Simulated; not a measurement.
All numbers below come from DFT PBE, scalar-relativistic, plane waves, PAW, and for the lanthanide a 4f-in-core norm-conserving potential. Cutoff 630 eV, Γ-centred meshes of about 0.25 Å⁻¹ or finer for metals and 0.3 Å⁻¹ for insulators (2π included), Gaussian smearing. No spin polarisation.

Temperature and zero-point effects are left out.

Two relaxed structures of Ca₄Dy:

A.

```
Ca Dy
1.0
     5.02569   -6.09917    0.00000
     5.02569    6.09917    0.00000
     0.00000    0.00000    3.59526
Ca Dy
4 1
Direct
  0.32428 0.32428 0.00000
  0.24920 0.75080 0.50000
  0.75080 0.24920 0.50000
  0.67572 0.67572 0.00000
  0.00000 0.00000 0.00000
```

B.

```
Ca Dy
1.0
     4.46916    0.00000    0.00000
     0.00000    4.46916    0.00000
     0.00000    0.00000   11.03859
Ca Dy
4 1
Cartesian
  0.0000 0.0000 0.0000
  2.2346 2.2346 8.8740
  2.2346 2.2346 2.1645
  0.0000 0.0000 5.5193
  2.2346 2.2346 5.5193
```

Task: Which would you expect to be lower, and how large is the difference?

Result: A is lower, by 97 meV/atom. A has space group Cmmm (No. 65), 44.1 Å³/atom and no gap on its mesh; B has space group P4/mmm (No. 123), 44.1 Å³/atom and no gap. Counting all near atoms (those within 1.25 times the shortest distance at each site; a plus sign parts nearer from farther groups; a slash parts the counts of unlike sites), A has Ca 4+4, Dy 8 and B has Ca 4/1+4/8+4, Dy 6. Even the lower one lies +0.40 eV/atom against the reference forms of the elements (uncorrected), so neither is stable at this level. In A, around Ca on a site of symmetry 2mm lie 1 Dy at 3.26 Å, 3 Ca at 3.53–3.60 Å and 4 Ca at 3.96 Å; around Ca on a site of symmetry m2m lie 2 Dy at 3.53 Å, 2 Ca at 3.60 Å and 4 Ca at 3.96 Å; around Dy lie 2 Ca at 3.26 Å, 4 Ca at 3.53 Å and 2 Dy at 3.60 Å. In B, Ca on a site of symmetry 4/mmm is surrounded by 8 Ca at 3.83 Å and 4 Ca at 4.47 Å; around Ca on a site of symmetry 4mm lie 1 Dy at 3.35 Å and 4 Ca at 3.83 Å; Dy is surrounded by 4 Ca at 3.16 Å and 2 Ca at 3.35 Å; 1 more site not described. Both come from trial cells of a structure search, whose lowest cell (P4/mmm, 40.8 Å³/atom) lies 22 meV/atom below the lower of the two.

Cells relaxed within their symmetry can be saddle points. Some candidate types were left out of the draw beforehand, so a known form may be missing.

The lanthanide is trivalent by construction, without f bands, f moments or other valences.

Run times: 3 of the runs behind this (PBE cell relaxation; inputs of 5 atoms) needed 3.7 to 4.6 min of wall time each, on one thread of Arm Neoverse N1. Launch command: `dft run input.yaml --threads 1 --pin off --max-ram 2816MiB --backend cpu --events-out ev --progress --plain --runs-dir out`. The hosts were shared with other jobs. The program was a development build.
